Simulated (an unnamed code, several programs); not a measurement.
Cd2SeO, ordered on the rocksalt lattice (R-3m) with 4 atoms a cell, relaxed with PBE in the unnamed code (plane waves, PAW): the symmetry is R-3m (No. 166, trigonal); conventional cell a = 3.716 Å, c = 18.302 Å, 18.23 Å³ an atom. Around O lie 6 Cd at 2.49 Å; around Se lie 6 Cd at 2.79 Å; around Cd lie 3 O at 2.49 Å and 3 Se at 2.79 Å. The cell was then scaled with its shape and fractional coordinates held, which makes it stiffer than a relaxed compression. The cell comes from a prototype generator: it can be a known phase or a hypothetical one. Spin polarisation is off.

| V (Å³/atom) | E (meV/atom) |
| --- | --- |
| 17.140 | 19.70 |
| 18.234 | 0.00 |
| 18.781 | 3.83 |
| 19.328 | 14.87 |

Problem. Pass a cubic E = c₀ + c₁u + c₂u² + c₃u³, with u = V − 18.371 Å³, through these points.

Solution. c₀ = 0.20, c₁ = +3.413, c₂ = 13.843, c₃ = -1.4588 (meV and Å³).

Problem. Where is the minimum, and what bulk modulus follows?

Solution. dE/du = 0 at u = -0.121, so V₀ = 18.25 Å³. B = V₀ d²E/dV² = 18.25 × (2c₂ + 6c₃u) = 18.25 × 28.744 = 525 meV/Å³, and 1 meV/Å³ is 0.16022 GPa: 84 GPa. A third-order Birch-Murnaghan fit to all five points gives 18.25 Å³ and 83 GPa.

Problem. Predict the energy and the pressure at the withheld volume, 17.687 Å³.

Solution. With u = -0.684: E ≈ 4.81 meV and P = −dE/dV ≈ +2.82 GPa. The run gives 4.77 meV and, from its stress, +2.80 GPa.

Timing: 5 of the runs behind this (PBE single point; inputs of 4 atoms) took 1.9 to 2.1 s of wall time each (median 2 s), on 2 threads of Arm Neoverse V2. Launch command: `dft run input.yaml --threads 2 --pin off --max-ram 2764MiB --backend cpu --events-out ev --progress --plain --runs-dir out`. The hosts were shared with other jobs. The unnamed code was a development build.
